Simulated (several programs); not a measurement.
**Many methods on one cell: PbSSe (Janus 2H monolayer)**

PbSSe (Janus 2H monolayer), relaxed with r2SCAN in the unnamed code, was computed with several methods. In-plane lattice: a = 3.802 Å, b = 3.802 Å, γ = 120.0°; thickness between the outer nuclei 3.46 Å. Around Pb lie 3 S at 2.73 Å and 3 Se at 2.86 Å; around S lie 3 Pb at 2.73 Å; around Se lie 3 Pb at 2.86 Å. The structure was generated, not taken from experiment, and needn't be the ground state; spin polarisation is off.

```cif
data_structure
_symmetry_space_group_name_H-M 'P 1'
_symmetry_Int_Tables_number 1
_cell_length_a 3.8024
_cell_length_b 3.8024
_cell_length_c 30.6034
_cell_angle_alpha 90.000
_cell_angle_beta 90.000
_cell_angle_gamma 120.000
_cell_volume 383.20
loop_
_atom_site_label
_atom_site_type_symbol
_atom_site_fract_x
_atom_site_fract_y
_atom_site_fract_z
_atom_site_occupancy
Pb1 Pb 0.33333 0.66667 0.29637 1
S1 S 0.66667 0.33333 0.34949 1
Se1 Se 0.66667 0.33333 0.23639 1
```
Periodic in the plane only; c spans the vacuum.

Gaps and times are for a single point on this cell. Times are rough, from shared hosts (AMD EPYC 7R43 64-Core Processor; Arm Neoverse V1), and each method has its own mesh and cell size. PM6 (MOPAC), PM7 (MOPAC), GFN1-xTB (tblite), GFN2-xTB (tblite) treat a cluster of cells at its zone centre, which samples few k points: where these miss a band edge, the gap comes out too large for that reason alone. Gaps from k meshes are read at a limited set of points (mesh, symmetry points, PBE's band edges), so each method's own least gap may be somewhat smaller. xTB and the PM methods were fitted mostly to molecules, and can miss a solid's gap by electronvolts. Minimal bases can be far off for gaps. Times of the plane-wave rungs are withheld (a dash), since they come from other jobs, hosts and meshes; the meshes of hybrids and Hartree-Fock don't converge their gaps to the digits shown. d marks a direct gap, i an indirect one (no mark: not told apart).

```
                          method              kind      gap (eV)  atoms computed  processor time
                     PM7 (MOPAC)    semi-empirical          4.61         cluster               –
               GFN1-xTB (tblite)     tight binding          0.57         cluster               –
                     PM6 (MOPAC)    semi-empirical          3.94         cluster               –
               GFN2-xTB (tblite)     tight binding             0         cluster               –
          PBE/single zeta (GPAW)       small basis  overlap 0.20               3               –
light PBE (260 eV, its own mesh)  light plane-wave  overlap 0.31               3           6.2 s
                             LDA         semilocal  overlap 0.36               3               –
                             PBE         semilocal  overlap 0.30               3               –
                          r2SCAN         semilocal  overlap 0.21               3               –
                         PBE+SOC         semilocal  overlap 0.35               3               –
                            PBE0            hybrid        0.70 i               3               –
```

With PBE and r2SCAN the bands overlap or touch, or nearly. Semilocal functionals can close a real gap, so this doesn't show a metal; small gaps of other methods may in turn close between the points read or with spin-orbit coupling, and the solid may be a semimetal.

Only the rows marked +SOC include spin-orbit coupling.
